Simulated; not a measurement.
The calculation used DFT PBE, scalar-relativistic, plane waves, PAW. All cells share a 420 eV cutoff and Γ-centred k meshes spaced about 0.3 Å⁻¹ or finer (0.25 for metals, 2π included). No spin polarisation.

Temperature and zero-point effects are left out.

Two relaxed structures of Tl3B2As3:

1.

Space group R-3m:H (No. 166). a = 6.758 Å, b = 6.758 Å, c = 15.216 Å, α = 90.00°, β = 90.00°, γ = 120.00°
```tsv
atom	site	symmetry	x	y	z
Tl	3b	-3m	0.3333	0.6667	0.1667
Tl	6c	3m	0.3333	0.6667	0.5557
B	6c	3m	0.3333	0.6667	0.9625
As	9e	.2/m	0.5000	0.5000	0.0000
```

2.

Space group P6mm (No. 183). a = 6.565 Å, b = 6.565 Å, c = 5.904 Å, α = 90.00°, β = 90.00°, γ = 120.00°
```csv
atom,site,symmetry,x,y,z
Tl,2b,3m.,0.3333,0.6667,0.7120
Tl,1a,6mm,0.0000,0.0000,0.2295
B,2b,3m.,0.3333,0.6667,0.1372
As,3c,2mm,0.5000,0.0000,0.2819
```

Question: Which is lower in energy, and by how much?

Answer: Cell 2 is lower, by 110 meV/atom. Cell 1 has space group R-3m (No. 166), 25.1 Å³/atom and no gap on its mesh; cell 2 has space group P6mm (No. 183), 27.5 Å³/atom and no gap. The shortest distance is 2.03 Å (B–As) in cell 1 and 2.08 Å (B–As) in cell 2. The lower one is the more open, so pressure narrows the difference. Even the lower one lies +0.48 eV/atom against the reference forms of the elements (uncorrected), so neither is stable at this level. In cell 1, around Tl on a site of symmetry -3m lie 2 B at 3.11 Å and 6 As at 3.20 Å; around B lie 3 As at 2.03 Å, 1 Tl at 2.81 Å and 1 Tl at 3.11 Å; As is surrounded by 2 B at 2.03 Å and 2 Tl at 3.20 Å; 1 more site not described. In cell 2, Tl on a site of symmetry 3m has 1 B at 2.51 Å, 3 As at 3.17 Å, 1 B at 3.39 Å, 3 Tl at 3.79 Å and 3 As at 3.86 Å; B has 3 As at 2.08 Å, 1 Tl at 2.51 Å, 1 Tl at 3.39 Å, 3 B at 3.79 Å and 3 Tl at 3.83 Å; As is surrounded by 2 B at 2.08 Å, 4 Tl at 3.17–3.30 Å and 4 As at 3.28 Å; 1 more site not described. Both come from trial cells of a structure search, whose lowest cell (P31m, 24.9 Å³/atom) lies 213 meV/atom below the lower of the two.

Spin–orbit coupling, which can matter for Tl, is left out. The zero gap of P6mm may come from the functional, which often closes small gaps, or the cell may be a true semimetal. A magnetic state wasn't ruled out in cells without spin, among them P6mm. With atoms moved at random, cell 2 (by 213 meV/atom) fell into a lower structure. Cell 1 had no clear such test and can be a saddle point. Some structure types and database cells were kept out of the candidates from the start, so a known form may be missing.

Wall time of the runs, where recorded: PBE cell relaxation (3 runs, 8 atoms), 2.1 to 5.3 min each on one thread; PBE phonon run, 5.7 min on 3 threads. They ran on Intel Xeon Platinum 8259CL (Skylake/Cascade Lake). Launch command of the longest: `dft run input.yaml --threads 3 --pin off --max-ram 7680MiB --backend cpu --events-out ev --progress --plain --runs-dir out`. The times give a sense of scale, and aren't a controlled comparison. The hosts were shared, so the times are rough. The program was a development build.
